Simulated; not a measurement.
An input:

```yaml
crystal:
  lattice:
    - [4.9793579107, 0.0, 0.0]
    - [-2.4896789554, 4.3122504452, 0.0]
    - [0.0, 0.0, 2.8134038717]
  atoms:
    - { symbol: Ge, position: [1.0, 0.0, 1.0] }
    - { symbol: Ge, position: [0.3333333333, 0.6666666667, 0.5] }
    - { symbol: Ge, position: [0.6666666667, 0.3333333333, 0.5] }
hamiltonian:
  xc: lda
  pseudopotentials:
    kind: paw
    paw:
      Ge: "pseudopotentials/Ge.paw"
basis:
  ecutwfc: 420
  fft_grid_basis: typed
kpoints:
  mp_grid: { grid: [9, 9, 13], shift: [0, 0, 0] }
magnetization:
  spin_polarized: false
scf:
  occupations: { method: fermi_dirac, width: 0.1 }
  lower_state_search: "off"
output:
  stress: true
  write_density: true
  write_potential: true
  elf: true
  volumetric_format: npy
```

Output

```
Warning: the record states the generating functional pbe (its physics header spells it `PBE`), which answers neither for hamiltonian.xc's functional nor for the lda family's — results may be inconsistent (PPs are generated against a specific XC)
Engine: dft, aarch64-unknown-linux-gnu
Pseudopotentials: kind: paw
Pseudopotential: Ge, paw, valence charge 14, recommended cutoff 420 eV (normal) 
Functional definition: SPW92
  exchange = slater_x
  correlation = pw_c
Crystal: 3 atoms, lattice volume = 60.410 Å³
Basis set: ecut = 420 eV, 1191 PW (Γ)
Bands: 26, of which v1, the nominal top of the filled ones, is band 21 counted from 1 (20 counted from 0)
Symmetry: 24 space group operations
Space group: P6/mmm (ITA 191), of the structure as read, at distance tolerance 3.9e-5 Å
k-points: 84 of 1053
Non-local potential: Ge, projectors of the file, l = 0: 2, l = 1: 2, l = 2: 3, l = 3: 1
PAW form: soft (Blöchl's): semilocal exchange-correlation on the pseudo side does not see the compensation charge
PAW frozen core: Ge, regenerated for the run's functional, and the local potential with it (the file was generated under x = pbe(κ = 0.804, μ = 0.2195149727645171), c = pbe(β = 0.06672455060314922))
PAW one-centre angular grid: Ge, 590 points (default); XC on 64 Gauss nodes
Initial density: superposition of atomic densities (neutral atoms: chi_scale 0, normalization atom), corrected by the library's trained network
Initial wavefunctions: pseudopotential atomic-orbital guess
Functional: x = slater, c = lda
SCF iter   1: F=—  HF=-12646.122915 eV  |F-HF|=—  |Δ(HF+E_count)|=         —  Δρ=4.51e-3  dr2=7.79e-3  ethr=1.77e-3  ⟨swp⟩=5.4  Hψ=8039  notcnv=0
SCF iter   2: F=—  HF=-12646.119334 eV  |F-HF|=—  |Δ(HF+E_count)|=   3.58e-3  Δρ=2.60e-3  dr2=3.46e-3  ethr=1.85e-5  ⟨swp⟩=2.7  Hψ=4074  notcnv=0
SCF iter   3: F=—  HF=-12646.118178 eV  |F-HF|=—  |Δ(HF+E_count)|=   1.16e-3  Δρ=6.92e-4  dr2=3.29e-4  ethr=8.23e-6  ⟨swp⟩=1.8  Hψ=2400  notcnv=0
SCF iter   4: F=—  HF=-12646.118019 eV  |F-HF|=—  |Δ(HF+E_count)|=   1.59e-4  Δρ=2.43e-4  dr2=2.22e-5  ethr=7.83e-7  ⟨swp⟩=2.0  Hψ=3517  notcnv=0
SCF iter   5: F=—  HF=-12646.118010 eV  |F-HF|=—  |Δ(HF+E_count)|=   8.71e-6  Δρ=6.40e-5  dr2=2.17e-6  ethr=5.30e-8  ⟨swp⟩=2.0  Hψ=3938  notcnv=0
SCF iter   6: F=—  HF=-12646.118009 eV  |F-HF|=—  |Δ(HF+E_count)|=   1.17e-6  Δρ=2.96e-5  dr2=3.34e-7  ethr=5.17e-9  ⟨swp⟩=2.0  Hψ=3943  notcnv=0
SCF iter   7: F=—  HF=-12646.118009 eV  |F-HF|=—  |Δ(HF+E_count)|=   3.39e-8  Δρ=2.01e-5  dr2=7.92e-8  ethr=2.38e-10  ⟨swp⟩=7.9  Hψ=13609  notcnv=0
SCF iter   8: F=-12646.118009 eV  HF=-12646.118009 eV  |F-HF|=2.01e-8  |Δ(HF+E_count)|=   1.13e-7  Δρ=6.92e-6  dr2=1.05e-8  ethr=1.88e-10  ⟨swp⟩=6.9  Hψ=12715  notcnv=0
SCF 1 converged in 8 iterations: F = -12646.118009 eV  dr2 = 1.05e-8
SCF converged after 8 iterations
Free energy (F): -12646.118009 eV
Harris-Foulkes:  -12646.118009 eV  (|F-HF|=2.01e-8)
Internal energy: -12646.069349 eV  (E = F + TS)
E sigma→0 (E₀):  -12646.093679 eV
Entropy (-TS):   -0.048660 eV (-16.220 meV/atom)
Fermi energy:    9.822724 eV
--- Per-component energies (eV) ---
  E_band       = -393.197898
  E_kinetic    = 330.048640
  E_local      = -6571.775470  (includes V_loc(G=0)·N_el)
  E_nonlocal   = 1253.013171
  E_hartree    = 2859.175847
  E_xc         = -224.766988
  E_vxc        = -193.916493  (∫ρ·V_xc dr)
  E_paw        = -5811.924332  (= ΣΔE_a)
  E_vpaw       = -928.914260  (= ΣTr[D̂ρ^β])
  E_aug_tail   = 0.000811  (compensation charges beyond the density's cutoff)
  E_ewald      = -4485.566006
  E_core_change = 5.724979  (= ΣΔE_core)
  E_smearing   = -0.048660  (= −TS)
  E_closure    = -0.000000  (closes the sum)
  Σ components = -12646.118009   (vs F -12646.118009, Δ=0.00e0)
--- Stress (GPa, compression-positive) ---
       -8.165916       0.000000      -0.000000
        0.000000      -8.165916       0.000000
       -0.000000       0.000000      -4.522991
  P = ⅓ Tr σ = -6.9516 GPa (-69.516 kbar)
--- Band table (eV; the first three rows and the last of 84) ---
  k-point 0: bands = ["-15.1715", "-15.1172", "-15.1172", "-15.0671", "-15.0671", "-14.9573", "-14.9100", "-14.8880", "-14.8880", "-14.8508", "-14.8508", "-14.8367", "-14.8367", "-14.8112", "-14.8112", "-2.8545", "2.7757", "3.0517", "6.7682", "6.7682", "6.8438", "6.8438", "14.9417", "17.5436", "17.5436", "18.8793"]
  k-point 1: bands = ["-15.1628", "-15.1170", "-15.1170", "-15.0706", "-15.0706", "-14.9490", "-14.9011", "-14.8877", "-14.8877", "-14.8502", "-14.8502", "-14.8398", "-14.8398", "-14.8140", "-14.8140", "-2.7444", "2.8687", "3.1564", "6.8715", "6.8715", "6.9575", "6.9575", "13.5418", "17.5146", "17.5146", "18.2715"]
  k-point 2: bands = ["-15.1387", "-15.1167", "-15.1167", "-15.0800", "-15.0800", "-14.9259", "-14.8869", "-14.8869", "-14.8763", "-14.8485", "-14.8485", "-14.8483", "-14.8483", "-14.8218", "-14.8218", "-2.4144", "3.1404", "3.4706", "7.1769", "7.1769", "7.2973", "7.2973", "11.2939", "16.2913", "16.4402", "17.3040"]
  k-point 83: bands = ["-15.1217", "-15.1217", "-15.1110", "-15.1110", "-15.0252", "-14.9143", "-14.8964", "-14.8772", "-14.8772", "-14.8727", "-14.8727", "-14.8560", "-14.8109", "-14.7736", "-14.7736", "3.1141", "3.1141", "3.3084", "5.5645", "6.2571", "6.2571", "11.1791", "12.0469", "12.0469", "13.2434", "13.2434"]
```

The run behind this (3 atoms in its input) took 5.8 s on 2 threads of Arm Neoverse V1. The host was shared, and the program was a development build.
